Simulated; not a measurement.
## Equilibrium volume of RuN by functional

Space group Fm-3m (No. 225). a = 4.305 Å, b = 4.305 Å, c = 4.305 Å, α = 90.00°, β = 90.00°, γ = 90.00°
| atom | site | symmetry | x | y | z |
| --- | --- | --- | --- | --- | --- |
| Ru | 4a | m-3m | 0.0000 | 0.0000 | 0.0000 |
| N | 4b | m-3m | 0.5000 | 0.0000 | 0.0000 |

The runs use the primitive cell with vectors (0.000, 2.153, 2.153), (2.153, 0.000, 2.153), (2.153, 2.153, 0.000) Å, to which the k mesh refers.

The structure is cubic, space group Fm-3m (No. 225). Conventional cell: a = 4.305 Å, b = 4.305 Å, c = 4.305 Å, α = 90.00°, β = 90.00°, γ = 90.00°. Around Ru (site symmetry m-3m) lie 6 N at 2.15 Å. N (site symmetry m-3m) is surrounded by 6 Ru at 2.15 Å.

The cell was built from the rocksalt type and relaxed in the same program, and has space group Fm-3m; it needn't be a known or the stable phase.

Spin polarisation is left out, and whether a magnetic state lies lower isn't shown here.

All-electron LAPW, scalar-relativistic.

The runs use a Γ-centred 14×14×14 k mesh, Fermi–Dirac smearing of 0.08 eV, basis error target 0.5 meV/atom, no spin polarisation.

With PBE, a Birch–Murnaghan fit over five volumes gives V0 = 9.97 Å³/atom, B0 = 301.2 GPa and B0′ = 4.71. At the listed cell (9.97 Å³/atom) the functionals give these pressures:

```
functional  P (GPa)
       PBE    -0.07
       LDA   -17.56
    PBEsol   -11.06
    r²SCAN    -3.99
```

Problem. Taking the stiffness at this cell, B = B0 + B0′P = 300.9 GPa, to hold for all functionals, estimate each one's zero-pressure volume for this shape.

Solution. Murnaghan's form from the cell, V0 = V (1 − B0′P/B)^(−1/B0′), gives LDA 9.47, PBEsol 9.64, r²SCAN 9.85 Å³/atom, against 9.97 for PBE; in length, LDA -1.7 %, PBEsol -1.1 %, r²SCAN -0.4 % from PBE. Each functional's own stiffness differs, by 20 to 30 % at times, and the shifts of volume are uncertain by as much.

Problem. A second LDA run at V/V(cell) = 1.04 gives -27.4 GPa. Use both LDA points to improve its estimate.

Solution. The mean modulus over that step is −ΔP/Δln V = 250 GPa. A Murnaghan curve with the same B0′ through both points has B0 = 356 GPa and V0 = 9.43 Å³/atom, which replaces the first estimate of 9.47.

Problem. A second PBEsol run at V/V(cell) = 0.96 gives 1.80 GPa. Use both PBEsol points to improve its estimate.

Solution. The mean modulus over that step is −ΔP/Δln V = 315 GPa. A Murnaghan curve with the same B0′ through both points has B0 = 338 GPa and V0 = 9.63 Å³/atom, which confirms the first estimate of 9.64.

Problem. A second r²SCAN run at V/V(cell) = 1.04 gives -14.87 GPa. Use both r²SCAN points to improve its estimate.

Solution. The mean modulus over that step is −ΔP/Δln V = 278 GPa. A Murnaghan curve with the same B0′ through both points has B0 = 323 GPa and V0 = 9.85 Å³/atom, which confirms the first estimate of 9.85.

Time and hardware: 11 timed runs behind this (inputs of 2 atoms) took 16 to 53 s of wall time each (median 41 s), on one thread (processor not recorded). The program was a development build.
